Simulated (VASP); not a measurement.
Set up this calculation in VASP 6.6.1, as the native input.

```yaml
Task: single point
Functional: PBE
Potentials_or_basis: VASP PAW PBE potentials, release 64 (H, O)
Cutoff: 400 eV
k_mesh: 1 × 1 × 1
Occupations: gaussian, width 0.01 eV
Spin: no spin polarisation
Further_INCAR_settings: ALGO = Fast; EDIFF = 1e-06; NBANDS = 11; ISYM = 0
```

The structure of H2O lies in POSCAR:

```
H2O                                     
1.0
   11.9373188901      0.0000000000      0.0000000000
    0.0000000000     12.4373188901      0.0000000000
    0.0000000000      0.0000000000     12.9373188901
  H               O             
     2     1
Selective dynamics
Direct
     0.5294104653999980    0.5204123164999999    0.4471540069000000   F   F   F
     0.5025034781664612    0.4837340561080174    0.5579284447105737   T   T   T
     0.4673028958894231    0.5081791826111894    0.4943314457515840   T   T   T
```

The input as run:

INCAR

```
  PREC = Accurate
  ENCUT = 400
  EDIFF = 1E-6
  ISMEAR = 0
  SIGMA = 0.01
  LREAL = False
  LASPH = True
  NELM = 60
  ALGO = Fast
  ISIF = 2
  LWAVE = False
  LCHARG = False
  GGA = PE
  NBANDS = 11
  ISYM = 0
```

KPOINTS

```
regular mesh
0
Gamma
  1 1 1
```

Potentials or basis: VASP PAW PBE potentials, release 64 (H, O).

The run is started by

```sh
$ cat potpaw_PBE.64/H/POTCAR potpaw_PBE.64/O/POTCAR > POTCAR
$ mpirun -np 1 vasp_gam > vasp.out
```

Results of the run:

| Item | Value |
| --- | --- |
| Largest force | 0.013 eV/Å |
| Gap between the frontier levels | 6.21 eV |

Wall time 72 s on 1 thread of Intel(R) Xeon(R) Platinum 8375C CPU @ 2.90GHz (Ice Lake), with other jobs on the host, peak memory 0.94 GiB.
